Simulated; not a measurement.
**What DFT gives for PaBr4**

```yaml
crystal:
  lattice:
    - [-4.33910, 4.33910, 3.87500]
    - [4.33910, -4.33910, 3.87500]
    - [4.33910, 4.33910, -3.87500]
  atoms:
    - { symbol: Br, position: [0.35200, 0.79500, 0.55700] }
    - { symbol: Br, position: [0.79500, 0.73800, 0.44300] }
    - { symbol: Br, position: [0.73800, 0.79500, 0.94300] }
    - { symbol: Br, position: [0.79500, 0.35200, 0.05700] }
    - { symbol: Br, position: [0.64800, 0.20500, 0.44300] }
    - { symbol: Br, position: [0.20500, 0.64800, 0.94300] }
    - { symbol: Br, position: [0.26200, 0.20500, 0.05700] }
    - { symbol: Br, position: [0.20500, 0.26200, 0.55700] }
    - { symbol: Pa, position: [0.12500, 0.87500, 0.25000] }
    - { symbol: Pa, position: [0.87500, 0.12500, 0.75000] }
```

Single point with PBE, no spin polarisation. Cutoff 420 eV, PAW datasets, 5×5×5 Γ-centred k mesh, cold filling (width 0.0151 eV).

Task: What is the formation energy?

Result: -1.34 eV an atom against the elements' usual phases (free molecules for gases, crystals otherwise, with no correction for O₂ or N₂), so it is bound against them; other compounds may still compete. Relaxing would lower it.

Task: Which element gives electrons and which takes them?

Result: Bader charges in e: Pa +2.17, Br -0.54. In the mean Pa gives up most and Br takes most.

Task: Is there a gap?

Result: It is a metal on this mesh, though the bands barely overlap, with about 30 states/eV a cell as the mean within 0.25 eV of the Fermi level, mostly Pa f (92 %).

Task: Where is the largest force?

Result: The largest is on Br2 (and as large on other atoms): 0.67 eV/Å, components (-0.59, 0.00, -0.30). It makes 166° with the line to a nearest neighbour, Pa10 at 2.74 Å, pointing away from it.

Origin: a known structure type with other elements, at an estimated volume, so it need not be a known compound. Caveats: many states at the Fermi level without spin polarisation, so a magnetic state may lie lower.

The run behind this (10 atoms in its input) took 1.8 min on one thread (processor not recorded). The program was a development build.
